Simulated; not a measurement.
MgBr2: frozen-core PAW against all-electron methods

```
Mg Br
1.0
     3.88385    0.00000    0.00000
    -1.94192    3.36351    0.00000
     0.00000    0.00000    7.27108
Mg Br
1 2
Direct
  0.00000 0.00000 0.00000
  0.33333 0.66667 0.20718
  0.66667 0.33333 0.79282
```

Atoms are numbered in the order listed.

The structure comes from a relaxation in the same program, started in the CdI2 type, and has space group P-3m1. Whether it is a known phase or the ground state wasn't checked.

Methods: DFT, PBE, PAW with the program's default frozen-core files, scalar-relativistic; DFT, PBE, all-electron PAW with datasets made for the crystal, scalar-relativistic; DFT, PBE, all-electron LAPW, scalar-relativistic.

For PAW: a Γ-centred 11×11×6 k mesh, Fermi–Dirac smearing of 0.05 eV, cutoff 420 eV, no spin polarisation. The crystal-made all-electron datasets (AE datasets) take a cutoff of 160 eV at this cell. LAPW targets a basis error of 1 meV/atom. The runs share mesh, smearing and spin set-up. Plane-wave (PAW) pressures include the program's estimate of the Pulay term.

Stress and pressure are positive in compression.

Levels count from the top of the valence band.

```csv
quantity,PAW,AE datasets,LAPW
pressure (GPa),0.00,-0.01,-0.01
band gap (eV),4.473,4.472,4.472
highest filled level at H (eV),-0.488,-0.489,-0.489
lowest empty level at H (eV),6.488,6.486,6.486
highest filled level at A (eV),-0.011,-0.011,-0.011
lowest empty level at A (eV),5.207,5.207,5.207
highest filled level at M (eV),-0.366,-0.366,-0.366
lowest empty level at M (eV),5.471,5.471,5.470
field gradient Vzz at Mg1 (10²¹ V/m²),0.17,0.17,–
field gradient Vzz at Br2 (10²¹ V/m²),-3.82,-3.80,–
```

PAW's pressure differs from the LAPW value by about 0.01 GPa or less. Datasets made for the crystal and LAPW share parts of one code, so their agreement isn't an independent check.

Run times: 3 timed runs behind this (inputs of 3 atoms) needed 8.8 to 29 s of wall time each, on one thread of Intel Xeon 6975P-C (Granite Rapids). Launch command: `dft run input.yaml --threads 1 --pin off --max-ram 3072MiB --backend cpu --events-out ev --progress --plain --runs-dir out`. The hosts were shared, and the program was a development build.
